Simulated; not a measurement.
Level of theory: DFT PBE, scalar-relativistic, plane waves, PAW. Cutoff 420 eV, Γ-centred meshes of about 0.25 Å⁻¹ or finer for metals and 0.3 Å⁻¹ for insulators (2π included), Gaussian smearing. Collinear spin where magnetic atoms keep a moment.

Relaxed structures of Sr3RuO, with energies over the first row. Coordination counts Ru or Sr atoms around O (for each partner element, those within 1.25 times its shortest distance or 1.15 times the sum of covalent radii, where it is the nearest in units of that sum or under 1.3).

| # | form | sites | V (Å³/atom) | coordination | ΔE (meV/atom) | moments |
| --- | --- | --- | --- | --- | --- | --- |
| 1 | P4/nmm | Sr 2c, 2c, 2c; Ru 2c; O 2c | 25.6 | O 6 | 0 | no moments |
| 2 | antiperovskite type, Pm-3m | Sr 3d; Ru 1b; O 1a | 25.2 | O 6 | 78 | ferromagnetic moments up to 0.6 μB |
| 3 | P6_3/mmc | Sr 6h; Ru 2d; O 2a | 25.4 | O 6 | 136 | ferromagnetic moments up to 0.6 μB |

A further structure, relaxed alike (ferromagnetic moments up to 0.4 μB):

```cif
data_structure
_symmetry_space_group_name_H-M 'I4/mcm'
_symmetry_Int_Tables_number 140
_cell_length_a 7.0179
_cell_length_b 7.0179
_cell_length_c 10.0507
_cell_angle_alpha 90.000
_cell_angle_beta 90.000
_cell_angle_gamma 90.000
_cell_volume 495.00
loop_
_atom_site_label
_atom_site_type_symbol
_atom_site_symmetry_multiplicity
_atom_site_Wyckoff_symbol
_atom_site_fract_x
_atom_site_fract_y
_atom_site_fract_z
_atom_site_occupancy
Sr1 Sr 4 a 0.50000 0.50000 0.25000 1
Sr2 Sr 8 h 0.18954 0.68954 0.00000 1
Ru1 Ru 4 b 0.50000 0.00000 0.25000 1
O1 O 4 c 0.00000 0.00000 0.00000 1
```

Task: Where does it fall in the ranking, and at what energy?

Result: It falls between rows 1 and 2, 41 meV/atom above row 1, with space group I4/mcm (No. 140) and 24.8 Å³/atom. Counting Ru or Sr atoms around O, this cell and row 1 both have O 6. Sr on a site of symmetry 422 is surrounded by 2 O at 2.51 Å, 4 Ru at 3.51 Å and 8 Sr at 3.58 Å; Sr on a site of symmetry m2m has 2 O at 2.55 Å, 2 Ru at 3.14 Å and 9 Sr at 3.58–3.76 Å; Ru is surrounded by 4 Sr at 3.14 Å and 4 Sr at 3.51 Å; O has 6 Sr at 2.51–2.55 Å.

Another magnetic order may lie lower. Trial moments fell under 0.15 μB along the way in P4/nmm; another start might hold them. With atoms moved at random, row 1 came back. Row 2, row 3 and the further cell had no clear such test and can be saddle points.

Wall-clock times, where recorded: PBE cell relaxation (5 runs, 5 to 10 atoms), 50 s to 5.9 min each on one thread; PBE phonon run, 23 min on 3 threads. They ran on AMD EPYC 7R43 (Zen 3). Launch command of the longest: `dft run input.yaml --threads 3 --pin off --max-ram 7680MiB --backend cpu --events-out ev --progress --plain --runs-dir out`. The times give a sense of scale, and aren't a controlled comparison. The hosts were shared with other jobs. The program was a development build.
